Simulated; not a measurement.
The calculation used DFT PBE, scalar-relativistic, plane waves, PAW. Several structures of SrAlO from a search were relaxed, and the powder pattern of one of them was computed from 10° to 70° in 2θ (λ = 1.5406 Å).

Cu Kα1 powder pattern (kinematic, no thermal factors).
```json
{"2θ (°)": "15.90", "relative intensity": "37"}
{"2θ (°)": "19.42", "relative intensity": "12"}
{"2θ (°)": "23.21", "relative intensity": "55"}
{"2θ (°)": "23.73", "relative intensity": "13"}
{"2θ (°)": "25.32", "relative intensity": "2"}
{"2θ (°)": "25.68", "relative intensity": "61"}
{"2θ (°)": "27.16", "relative intensity": "68"}
{"2θ (°)": "28.05", "relative intensity": "100"}
{"2θ (°)": "30.84", "relative intensity": "27"}
{"2θ (°)": "32.01", "relative intensity": "39"}
{"2θ (°)": "33.98", "relative intensity": "60"}
{"2θ (°)": "38.05", "relative intensity": "3"}
{"2θ (°)": "38.14", "relative intensity": "4"}
{"2θ (°)": "39.11", "relative intensity": "18"}
{"2θ (°)": "39.43", "relative intensity": "6"}
{"2θ (°)": "39.68", "relative intensity": "8"}
{"2θ (°)": "40.72", "relative intensity": "36"}
{"2θ (°)": "41.55", "relative intensity": "2"}
{"2θ (°)": "43.37", "relative intensity": "15"}
{"2θ (°)": "43.67", "relative intensity": "8"}
{"2θ (°)": "43.97", "relative intensity": "6"}
{"2θ (°)": "44.33", "relative intensity": "31"}
{"2θ (°)": "44.62", "relative intensity": "1"}
{"2θ (°)": "44.84", "relative intensity": "7"}
{"2θ (°)": "45.49", "relative intensity": "2"}
{"2θ (°)": "46.54", "relative intensity": "33"}
{"2θ (°)": "47.39", "relative intensity": "16"}
{"2θ (°)": "48.21", "relative intensity": "8"}
{"2θ (°)": "49.02", "relative intensity": "2"}
{"2θ (°)": "49.63", "relative intensity": "25"}
{"2θ (°)": "51.66", "relative intensity": "2"}
{"2θ (°)": "51.99", "relative intensity": "13"}
{"2θ (°)": "52.71", "relative intensity": "19"}
{"2θ (°)": "55.96", "relative intensity": "24"}
{"2θ (°)": "56.20", "relative intensity": "3"}
{"2θ (°)": "56.75", "relative intensity": "5"}
{"2θ (°)": "57.24", "relative intensity": "7"}
{"2θ (°)": "57.73", "relative intensity": "11"}
{"2θ (°)": "57.97", "relative intensity": "4"}
{"2θ (°)": "58.16", "relative intensity": "4"}
{"2θ (°)": "59.58", "relative intensity": "2"}
{"2θ (°)": "60.11", "relative intensity": "20"}
{"2θ (°)": "60.28", "relative intensity": "21"}
{"2θ (°)": "60.80", "relative intensity": "3"}
{"2θ (°)": "60.81", "relative intensity": "2"}
{"2θ (°)": "60.99", "relative intensity": "10"}
{"2θ (°)": "62.37", "relative intensity": "4"}
{"2θ (°)": "64.45", "relative intensity": "1"}
{"2θ (°)": "64.70", "relative intensity": "4"}
{"2θ (°)": "65.35", "relative intensity": "4"}
{"2θ (°)": "65.56", "relative intensity": "2"}
{"2θ (°)": "66.52", "relative intensity": "8"}
{"2θ (°)": "67.16", "relative intensity": "3"}
{"2θ (°)": "67.78", "relative intensity": "2"}
{"2θ (°)": "68.01", "relative intensity": "2"}
{"2θ (°)": "68.05", "relative intensity": "11"}
{"2θ (°)": "68.43", "relative intensity": "5"}
{"2θ (°)": "69.81", "relative intensity": "8"}
{"2θ (°)": "69.95", "relative intensity": "1"}
```

Question: Which structure gives it?
A.

```
Sr Al O
1.0
     3.64887    0.00000    0.00000
     0.00000    3.64887    0.00000
     0.00000    0.00000    9.70625
Sr Al O
2 2 2
Cartesian
  1.8244 0.0000 6.1544
  0.0000 1.8244 3.5519
  1.8244 1.8244 0.0000
  0.0000 0.0000 0.0000
  1.8244 0.0000 3.6931
  0.0000 1.8244 6.0132
```

B.

```
Sr Al O
1.0
     9.13286    0.00000    0.00000
     0.00000    4.42837    0.00000
     0.00000    0.00000    7.02987
Sr Al O
4 4 4
Direct
  0.36087 0.75000 0.61305
  0.13913 0.25000 0.11305
  0.86087 0.75000 0.88695
  0.63913 0.25000 0.38695
  0.46990 0.75000 0.09195
  0.03010 0.25000 0.59195
  0.96990 0.75000 0.40805
  0.53010 0.25000 0.90805
  0.51869 0.75000 0.33727
  0.98131 0.25000 0.83727
  0.01869 0.75000 0.16273
  0.48131 0.25000 0.66273
```

C.

```
Sr Al O
1.0
     3.87862    0.00000    0.00000
     0.00000    3.87862    0.00000
     0.00000    0.00000    7.56583
Sr Al O
2 2 2
Direct
  0.00000 0.00000 0.75000
  0.00000 0.00000 0.25000
  0.50000 0.50000 0.50000
  0.50000 0.50000 0.00000
  0.50000 0.00000 0.50000
  0.00000 0.50000 0.00000
```

Answer: B. Its strongest line, at 2θ = 28.05°, has d = λ/(2 sin θ) = 3.179 Å and is the (2 1 0) reflection of the conventional Pnma cell with a = 9.133 Å, b = 4.428 Å, c = 7.030 Å. The others have their strongest lines at 33.1° (P4_2/mmc); 36.0° (P4/nmm). In energy it is the lowest of those shown.

These are computed cells and needn't be stable.

Time and hardware: 3 of the runs behind this (PBE cell relaxation; inputs of 6 to 12 atoms) took 28 s to 5.5 min of wall time each, on one thread of Intel Xeon 6975P-C (Granite Rapids). Launch command: `dft run input.yaml --threads 1 --pin off --max-ram 2560MiB --backend cpu --events-out ev --progress --plain --runs-dir out`. The hosts were shared, so the times are rough. The program was a development build.
